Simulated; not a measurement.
Method: DFT PBE, scalar-relativistic, plane waves, PAW. Settings: cutoff 420 eV, Γ-centred meshes spaced at most about 0.3 Å⁻¹ (2π included), Gaussian smearing. No spin polarisation.

Temperature and zero-point effects are left out.

Two relaxed structures of Al3GaSb4:

A.

```
Al Ga Sb
1.0
     4.40517    0.00000    0.00000
     0.00000    8.80197    0.00000
     0.00000    0.00000    6.21326
Al Ga Sb
3 1 4
Direct
  0.50000 0.24965 0.49993
  0.00000 0.50000 0.99958
  0.50000 0.75035 0.49993
  0.00000 0.00000 0.00011
  0.00000 0.24980 0.25013
  0.50000 0.50000 0.74965
  0.00000 0.75020 0.25013
  0.50000 0.00000 0.75054
```

B.

```
Al Ga Sb
1.0
     6.22270    0.00000    0.00000
     0.00000    6.22270    0.00000
     0.00000    0.00000    6.22270
Al Ga Sb
3 1 4
Direct
  0.50000 0.50000 0.00000
  0.50000 0.00000 0.50000
  0.00000 0.50000 0.50000
  0.00000 0.00000 0.00000
  0.74991 0.74991 0.25009
  0.74991 0.25009 0.74991
  0.25009 0.74991 0.74991
  0.25009 0.25009 0.25009
```

Question: Which arrangement of the elements on these sites is preferred, and by what margin?

Answer: They are level within the accuracy (1 meV/atom apart, with B the lower in these runs). The two share one framework of sites and differ in which element sits where. A has Al and Ga ordered on zinc blende sites, space group Pmm2 (No. 25), 30.1 Å³/atom and a gap of 0.71 eV on its mesh; B has Al and Ga ordered on zinc blende sites, space group P-43m (No. 215), 30.1 Å³/atom and a gap of 0.41 eV. Counting Sb atoms around Al and Ga (those within 1.25 times the shortest such distance or 1.15 times the sum of covalent radii, 1.27 where that leaves under three), A and B both have Al 4, Ga 4. In A, Al on a site of symmetry m is surrounded by 4 Sb at 2.69–2.70 Å; Ga is surrounded by 4 Sb at 2.69 Å; around Sb on a site of symmetry m lie 1 Ga at 2.69 Å and 3 Al at 2.69–2.70 Å; 3 more sites not described. In B, Al has 4 Sb at 2.69 Å; Ga is surrounded by 4 Sb at 2.70 Å; around Sb lie 3 Al at 2.69 Å and 1 Ga at 2.70 Å. Both come from invented guesses. Shaken at random and relaxed again, A came back. Shaken at random and relaxed again, B came back. Checks on A: phonons real on a 2×1×1 q mesh, imaginary between its points (to 7i cm⁻¹, which can come from the interpolation). Checks on B: no imaginary mode at Γ (other wave vectors untested).

Spin–orbit coupling, which can matter for Sb, is left out. Kohn–Sham gaps at this level usually fall short of measured ones. The missing spin–orbit coupling can work the other way here.
